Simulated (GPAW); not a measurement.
Here is a GPAW 26.7.0 calculation.

File run.py:

```python
from ase.dft.bandgap import bandgap
from ase.io import read, write
from ase.units import GPa
from gpaw import GPAW, PW, setup_paths

setup_paths.insert(0, '.')

atoms = read('AgAu.xyz')

calc = GPAW(mode=PW(600),
            xc='LDA',
            kpts={'size': (9, 9, 6), 'gamma': True},
            occupations={'name': 'fermi-dirac', 'width': 0.05},
            nbands=27,
            convergence={'density': 1e-05, 'energy': 1e-05},
            maxiter=150,
            txt='gpaw.txt')
atoms.calc = calc
energy = atoms.get_potential_energy()
forces = atoms.get_forces()
stress = atoms.get_stress()
calc.write('gs.gpw')
write('result.traj', atoms)
print(f'Energy: {energy:.6f} eV')
print('Forces (eV/A):')
print(forces.round(4))
print('Stress (GPa):', (stress / GPa).round(3))
print('Fermi level:', round(calc.get_fermi_level(), 4), 'eV')
print(f'Gap: {bandgap(calc)[0]:.4f} eV, direct: {bandgap(calc, direct=True)[0]:.4f} eV')
```

File AgAu.xyz:

```xyz
2
Lattice="3.0573803200 0.0000000000 0.0000000000 0.0000000000 3.0573803200 0.0000000000 0.0000000000 0.0000000000 4.2952929800" Properties=species:S:1:pos:R:3 pbc="T T T"
Ag     0.0000000000      0.0000000000      0.0000000000
Au     1.5286901600      1.5286901600      2.1476464900
```

Potentials or basis: PAW data sets generated in the run's folder for this functional, pw.

The run is started by

```console
$ gpaw-setup -f LDA Ag Au
$ OMP_NUM_THREADS=1 python run.py
```

Q: What does it give for the band gap on the k mesh?

A: None (metal or under the smearing width).

Q: Predict the pressure.

A: -18.4 GPa.

Stress tensor (GPa, compression positive):
```
-18.78   0.00   0.00
  0.00 -18.78   0.00
  0.00   0.00 -17.74
```

Caveat: with these Cu and Au data sets, volumes or pressures lay over 1.5 % or 2 GPa off other programs in two to four cells of ten. The run has no spin-orbit coupling, so splittings on Au are missing.

The LDA single point behind this (2 atoms in its input) needed 31 s (wall time) on one thread of Intel Xeon Platinum 8488C (Sapphire Rapids). The host was shared with other jobs.
